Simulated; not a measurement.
**BAs: a single-point run**

Aim: a sound single-point run of BAs. The structure is shown as the input types it.

Program: an electronic-structure code. Level of theory: density functional or hybrid calculation with the settings of its input, plane waves (as first typed). These are calculated values, not measurements.

4 further runs of the same task are left out: 1 for a known fault of the program, 3 that didn't finish.

## (1) The system as given

It takes space group F-43m (No. 216, cubic). Conventional cell: a = 4.784 Å, b = 4.784 Å, c = 4.784 Å, α = 90.00°, β = 90.00°, γ = 90.00°. B (site symmetry -43m) is surrounded by 4 As at 2.07 Å. Around As (site symmetry -43m) lie 4 B at 2.07 Å.

Coordinates:

```
CELL_PARAMETERS angstrom
0.00000 2.39187 2.39187
2.39187 0.00000 2.39187
2.39187 2.39187 0.00000
ATOMIC_POSITIONS crystal
B 0.00000 0.00000 0.00000
As 0.25000 0.25000 0.25000
```

## (2) The run

input.yaml reads:

```yaml
crystal:
  lattice:
    - [0.0, 2.3918676044, 2.3918676044]
    - [2.3918676044, 0.0, 2.3918676044]
    - [2.3918676044, 2.3918676044, 0.0]
  atoms:
    - { symbol: B, position: [0.0, 0.0, 0.0] }
    - { symbol: As, position: [0.25, 0.25, 0.25] }
kpoints:
  mp_grid: { grid: [6, 6, 6] }
hamiltonian:
  xc: pbe
scf:
  occupations: { method: cold, width: 4 }
  n_extra_bands: 4
output:
  forces: true
  stress: true
  eigenvalues: true
```

Launch:

```bash
$ dft run input.yaml --threads 4 --pin off --max-ram 3686MiB --backend cpu --events-out ev --progress --plain --runs-dir out
```

**Question.** How will this run end, and is anything wrong with its input?

The program finished normally. That alone doesn't make the input a sound one.

The suspect setting: scf.occupations.method is cold; scf.occupations.width is 4. A smearing this wide moves electrons out of filled levels into empty ones.

To check: delete scf.occupations.width (the default then holds) and set scf.occupations.method to fixed.

Run times: of two timed runs behind this (inputs of 2 atoms), the shorter took 3.6 s of wall time and the longer 3.7 s, on 4 threads (processor not recorded). For example: PBE single point, 3.7 s. The program was a development build.
